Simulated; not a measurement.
A crystal relaxed with r2SCAN has space group Cm (No. 8) and a = 11.409 Å, b = 3.449 Å, c = 6.021 Å, β = 99.8°.

```json
{"atom": "P", "site": "2a", "x": "0.4975", "y": "0.5000", "z": "0.9876"}
{"atom": "Sb", "site": "2a", "x": "0.0026", "y": "0.5000", "z": "0.5090"}
{"atom": "P", "site": "2a", "x": "0.2534", "y": "0.0000", "z": "0.7563"}
{"atom": "Sb", "site": "2a", "x": "0.2469", "y": "0.5000", "z": "0.2435"}
{"atom": "Xx", "site": "2a", "x": "0.0474", "y": "0.5000", "z": "0.1555"}
{"atom": "Xx", "site": "2a", "x": "0.0773", "y": "0.0000", "z": "0.7202"}
{"atom": "Xx", "site": "2a", "x": "0.3207", "y": "0.5000", "z": "0.9131"}
{"atom": "Xx", "site": "2a", "x": "0.3041", "y": "0.0000", "z": "0.4649"}
```

With r2SCAN the valence top lies at Γ and the conduction bottom at k = (0.409, 0.409, -0.198), 0.70 eV higher; the smallest vertical gap, at k = (3/8, 3/8, -1/4), is 1.02 eV. With HSE06 the valence top lies at Γ and the conduction bottom at k = (0.409, 0.409, -0.198), 1.18 eV higher; the smallest vertical gap, at k = (3/8, 3/8, -1/4), is 1.50 eV. A second conduction valley, at L₂, lies only 14 meV higher, so their order isn't settled. Meshes: r2SCAN 8×8×4, HSE06 4×4×4.

Question: Which element is Xx?
A. Tl
B. B
C. Al
D. In

Answer: B. Xx is B: B2SbP as one 8-atom ordering (Cm) on the zincblende lattice. P is surrounded by 4 B at 1.98–2.03 Å; Sb is surrounded by 4 B at 2.22–2.27 Å; P is surrounded by 4 B at 1.94–2.05 Å; Sb is surrounded by 4 B at 2.21–2.29 Å; B is surrounded by 2 P at 2.03 Å and 2 Sb at 2.25–2.27 Å; B is surrounded by 2 P at 1.98 Å and 2 Sb at 2.22 Å; B is surrounded by 3 P at 1.99–2.05 Å and 1 Sb at 2.29 Å; B is surrounded by 1 P at 1.94 Å and 3 Sb at 2.21–2.24 Å.

No spin polarisation and no zero-point or thermal motion; the cell was built from a prototype and may be hypothetical.

Spin-orbit coupling is left out, which matters wherever the heavy atoms make up the band edges.

Where an edge lies off the special points, it is a point of the mesh or the k point where a search put PBE's edge or least direct gap, reused for the other functionals, whose own edges may lie a little apart.

Coordinates of k points refer to the reciprocal vectors of the primitive cell of the runs.

The meshes of the hybrids are coarse, so their gaps aren't converged to the digits shown.

Run times: 6 timed runs behind this (inputs of 8 atoms) took 21 s to 9.1 min of wall time each (median 2.1 min), on 4 threads of Intel Xeon at 2.5 GHz (Skylake/Cascade Lake). For example: PBE band structure, 21 s; r2SCAN single point, 39 s; r2SCAN relaxation, 1.9 min; PBE relaxation, 2.3 min; HSE06 single point, 9.1 min. Launch command: `dft run input.yaml --threads 4 --pin off --max-ram 6451MiB --backend cpu --events-out ev --progress --plain --runs-dir out`. Each time covers all that its run computed. The hosts were shared with other jobs. The program was a development build.
